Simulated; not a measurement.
**Ionic part of the dielectric constant of CdCl2 at 1.8 GPa, mode by mode**

The calculation used DFT PBE, scalar-relativistic, plane waves, PAW. Settings: 420 eV plane-wave cutoff, Γ-centred 8×8×8 mesh, fixed occupations. No spin polarisation. Phonons by linear response, acoustic sum rule imposed.

Symmetry: Fm-3m, No. 225, cubic system. The conventional cell has a = 6.517 Å, b = 6.517 Å, c = 6.517 Å, α = 90.00°, β = 90.00°, γ = 90.00°. Cd (site symmetry m-3m) is surrounded by 8 Cl at 2.82 Å. Cl (site symmetry -43m) is surrounded by 4 Cd at 2.82 Å.

The cell is the ideal cubic fluorite prototype; whether it is the stable structure of this composition wasn't checked.

The primitive cell has V = 69.18 Å³ and ε∞,xx = 4.366. Each polar mode adds Δε = (4.92064×10⁷/V)·S/ν² along x, with S its oscillator strength in e²/amu, ν in cm⁻¹ and V in Å³.

Task: From these modes, find each Δε and ε0,xx.
```json
{"ν (cm⁻¹)": "90.4", "S_xx (e²/amu)": "0.1863"}
```

Result:
```json
{"ν (cm⁻¹)": "90.4", "Δε": "16.21"}
```

The sum is 16.209, so ε0,xx = 20.58; the run's tensor has 20.57.

Task: Where do the longitudinal modes lie for a wave vector along x?

Result: At 196 cm⁻¹. The Lyddane–Sachs–Teller product Π(ν_LO/ν_TO)² = 4.71 matches ε0/ε∞ = 4.71.

Cost: 1 run of about 8.4 core-minutes, on Arm Neoverse V1 (shared hosts).